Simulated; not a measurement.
SrCd: the change of pressure and energy above given cell with volume ratio

Results calculated with an electronic-structure code, not measured. Plane-wave density functional theory, PAW datasets, Gaussian smearing 0.05 eV: equation of state, the given cell scaled in volume with shape and atoms relaxed at each volume.

The cell before it is scaled or strained (space group Pm-3m, No. 221):
```
SrCd
1.0
      4.0627     0.0000     0.0000
      0.0000     4.0627     0.0000
      0.0000     0.0000     4.0627
Sr Cd
1 1
Direct
  0.00000 0.00000 0.00000
  0.50000 0.50000 0.50000
```

Settings of every row: paw set soft_2; functional PBE; spin treatment none; moment partition spheres; spin axis none; wave cutoff 420 eV; k mesh 8x8x8; symmetry use detected.

Atom hubbard u: 0 on all atoms.

| row | volume ratio | V (Å³/atom) | pressure (GPa) | energy above given cell (meV per atom) |
| --- | --- | --- | --- | --- |
| 1 | 0.945 | 31.684 | 1.616 | 8.89 |
| 2 | 0.96 | 32.187 | 1.126 | 4.57 |
| 3 | 0.98 | 32.857 | 0.531 | 1.1 |
| 4 | 1 | 33.528 | -0.002 | 0 |
| 5 | 1.02 | 34.198 | -0.481 | 1.02 |
| 6 | 1.04 | 34.869 | ? | ? |
| 7 | 1.07 | 35.875 | -1.456 | 11.54 |
| 8 | 1.1 | 36.88 | -1.906 | 22.29 |

Question: what pressure and energy above given cell should row 6 give?

Worked fit of pressure. Take u = (V_r/V)^(2/3) − 1 with V_r = 33.528 Å³ an atom, which is twice the finite (Eulerian) strain; such expansions in the strain, on which the Birch-Murnaghan equation of state is built, carry the rest volume and the bulk modulus. The shown rows have u = 0.03843, 0.02759, 0.01357, 0, -0.0131, -0.0441, -0.06155. Least squares give pressure = −0.0037 + 37.845 × u + 112.39 × u² GPa; a straight line predicts inner rows, each left out in turn, worse (root mean square 0.1 against 0.0018 GPa). The rows lie off it by -0.001, 0.000, 0.000, 0.002, -0.001, -0.002, 0.001. The pressure vanishes at u = 0.0001, or V = 33.52 Å³ an atom, and there the bulk modulus with shape and atoms relaxed is B = −V dP/dV = (2/3)(1 + u) dP/du = 25.2 GPa. The withheld row has u = -0.02581, so the fit gives −0.0037 + 37.845 × (-0.02581) + 112.39 × (-0.02581)² = -0.906 GPa.

The calculation gave -0.908 GPa. The fit lies 0.002 GPa (0.057 % of the column's range) above it; its largest miss of a shown row is 0.002 GPa.

Worked fit of energy above given cell. Take u = (V_r/V)^(2/3) − 1 with V_r = 33.528 Å³ an atom, which is twice the finite (Eulerian) strain; such expansions in the strain, on which the Birch-Murnaghan equation of state is built, carry the rest volume and the bulk modulus. The shown rows have u = 0.03843, 0.02759, 0.01357, 0, -0.0131, -0.0441, -0.06155. Least squares give energy above given cell = 0.001 − 1.13 × u + 5981.7 × u² + 1865 × u³ meV per atom; a parabola predicts inner rows, each left out in turn, worse (root mean square 0.064 against 0.028 meV per atom). The rows lie off it by -0.01, 0.01, 0.01, 0.00, -0.02, 0.02, -0.01. Its lowest point lies at u = 0.0001, or V = 33.52 Å³ an atom, and the curvature there gives the bulk modulus with shape and atoms relaxed, B = (4/9)(1 + u)² E″(u)/V = 25.4 GPa. The withheld row has u = -0.02581, so the fit gives 0.001 − 1.13 × (-0.02581) + 5981.7 × (-0.02581)² + 1865 × (-0.02581)³ = 3.98 meV per atom.

The calculation gave 3.96 meV per atom. The fit lies 0.02 meV per atom (0.09 % of the column's range) above it; its largest miss of a shown row is 0.02 meV per atom.

Time and hardware: 8 of the runs behind this (PBE single point; inputs of 2 atoms) needed 0.91 to 7.6 s of wall time each (median 0.94 s), on 2 threads of Intel Xeon Platinum 8375C (Ice Lake). Launch command: `dft run input.yaml --threads 2 --pin off --max-ram 2662MiB --backend cpu --events-out ev --progress --plain --runs-dir out`. The hosts were shared with other jobs. The program was a development build.
